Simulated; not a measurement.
Input

```yaml
crystal:
  lattice:
    - [4.7234996007, 0.0, 0.0]
    - [-2.3617498004, 4.0906706489, 0.0]
    - [0.0, 0.0, 2.8110489328]
  atoms:
    - { symbol: Pd, position: [0.0, 0.0, 1.0] }
    - { symbol: Pd, position: [0.3333333333, 0.6666666667, 0.5] }
    - { symbol: Pd, position: [0.6666666667, 0.3333333333, 0.5] }
hamiltonian:
  xc: rpbe
  pseudopotentials:
    kind: paw
    paw:
      Pd: "pseudopotentials/Pd.paw"
basis:
  ecutwfc: 420
  fft_grid_basis: typed
kpoints:
  mp_grid: { grid: [9, 9, 13], shift: [0, 0, 0] }
magnetization:
  spin_polarized: false
scf:
  occupations: { method: fermi_dirac, width: 0.1 }
  lower_state_search: "off"
output:
  stress: true
```

and its output:

```
Engine: dft, x86_64-unknown-linux-gnu
Pseudopotentials: kind: paw
Pseudopotential: Pd, paw, valence charge 18, recommended cutoff 420 eV (normal) 
Functional definition: RPBE
  parameter kappa = 0.804
  parameter beta = 0.06672455060314922
  exchange = rpbe_x(kappa = kappa, mu = beta*pi^2/3)
  correlation = pbe_c(beta = beta)
Crystal: 3 atoms, lattice volume = 54.316 Å³
Basis set: ecut = 420 eV, 1047 PW (Γ)
Bands: 31, of which v1, the nominal top of the filled ones, is band 27 counted from 1 (26 counted from 0)
Symmetry: 24 space group operations
Space group: P6/mmm (ITA 191), of the structure as read, at distance tolerance 3.8e-5 Å
k-points: 84 of 1053
Non-local potential: Pd, projectors of the file, l = 0: 2, l = 1: 2, l = 2: 2, l = 3: 1
PAW form: soft (Blöchl's): semilocal exchange-correlation on the pseudo side does not see the compensation charge
PAW frozen core: Pd, regenerated for the run's functional, and the local potential with it (the file was generated under x = pbe(κ = 0.804, μ = 0.2195149727645171), c = pbe(β = 0.06672455060314922))
PAW one-centre angular grid: Pd, 590 points (default); XC on 64 Gauss nodes
Initial density: superposition of atomic densities (neutral atoms: chi_scale 0, normalization atom), corrected by the library's trained network
Initial wavefunctions: pseudopotential atomic-orbital guess
Functional: x = rpbe, c = pbe(β = 0.06672455060314922)
SCF iter   1: F=—  HF=-20941.290387 eV  |F-HF|=—  |Δ(HF+E_count)|=         —  Δρ=8.12e-3  dr2=4.02e-2  ethr=1.77e-3  ⟨swp⟩=5.1  Hψ=9528  notcnv=0
SCF iter   2: F=—  HF=-20941.287450 eV  |F-HF|=—  |Δ(HF+E_count)|=   2.94e-3  Δρ=3.34e-3  dr2=7.57e-3  ethr=7.44e-5  ⟨swp⟩=1.0  Hψ=3276  notcnv=0
SCF iter   3: F=—  HF=-20941.287362 eV  |F-HF|=—  |Δ(HF+E_count)|=   8.87e-5  Δρ=6.95e-4  dr2=3.71e-4  ethr=1.40e-5  ⟨swp⟩=1.3  Hψ=2828  notcnv=0
SCF iter   4: F=—  HF=-20941.287395 eV  |F-HF|=—  |Δ(HF+E_count)|=   3.39e-5  Δρ=1.41e-4  dr2=1.25e-5  ethr=6.88e-7  ⟨swp⟩=2.3  Hψ=3377  notcnv=0
SCF iter   5: F=—  HF=-20941.287396 eV  |F-HF|=—  |Δ(HF+E_count)|=   7.49e-7  Δρ=3.87e-5  dr2=1.27e-6  ethr=2.31e-8  ⟨swp⟩=2.0  Hψ=3514  notcnv=0
SCF iter   6: F=-20941.287396 eV  HF=-20941.287396 eV  |F-HF|=1.07e-8  |Δ(HF+E_count)|=   7.09e-8  Δρ=1.22e-5  dr2=9.89e-8  ethr=1.85e-10  ⟨swp⟩=2.6  Hψ=10028  notcnv=0
SCF 1 converged in 6 iterations: F = -20941.287396 eV  dr2 = 9.89e-8
SCF converged after 6 iterations
Free energy (F): -20941.287396 eV
Harris-Foulkes:  -20941.287396 eV  (|F-HF|=1.07e-8)
Internal energy: -20941.078074 eV  (E = F + TS)
E sigma→0 (E₀):  -20941.182735 eV
Entropy (-TS):   -0.209322 eV (-69.774 meV/atom)
Fermi energy:    15.072344 eV
--- Per-component energies (eV) ---
  E_band       = -631.891701
  E_kinetic    = 1533.715103
  E_local      = -6125.793142  (includes V_loc(G=0)·N_el)
  E_nonlocal   = 651.423762
  E_hartree    = 2462.356930
  E_xc         = -501.957803
  E_vxc        = -627.981190  (∫ρ·V_xc dr)
  E_paw        = -11274.588768  (= ΣΔE_a)
  E_vpaw       = -987.972834  (= ΣTr[D̂ρ^β])
  E_aug_tail   = 0.000668  (compensation charges beyond the density's cutoff)
  E_ewald      = -7685.908299
  E_core_change = -0.326524  (= ΣΔE_core)
  E_smearing   = -0.209322  (= −TS)
  E_closure    = -0.000000  (closes the sum)
  Σ components = -20941.287396   (vs F -20941.287396, Δ=0.00e0)
--- Stress (GPa, compression-positive) ---
      -11.321255      -0.000000       0.000000
       -0.000000     -11.321255       0.000000
        0.000000       0.000000     -11.211653
  P = ⅓ Tr σ = -11.2847 GPa (-112.847 kbar)
```

Command:

```sh
dft run input.yaml --threads 2 --pin off --max-ram 5120MiB --backend cpu --events-out ev --progress --plain --runs-dir out
```

On 2 threads of Intel(R) Xeon(R) Platinum 8488C (Sapphire Rapids) (shared host) this took about 2.8 s of wall time and 5.1 s of CPU time.
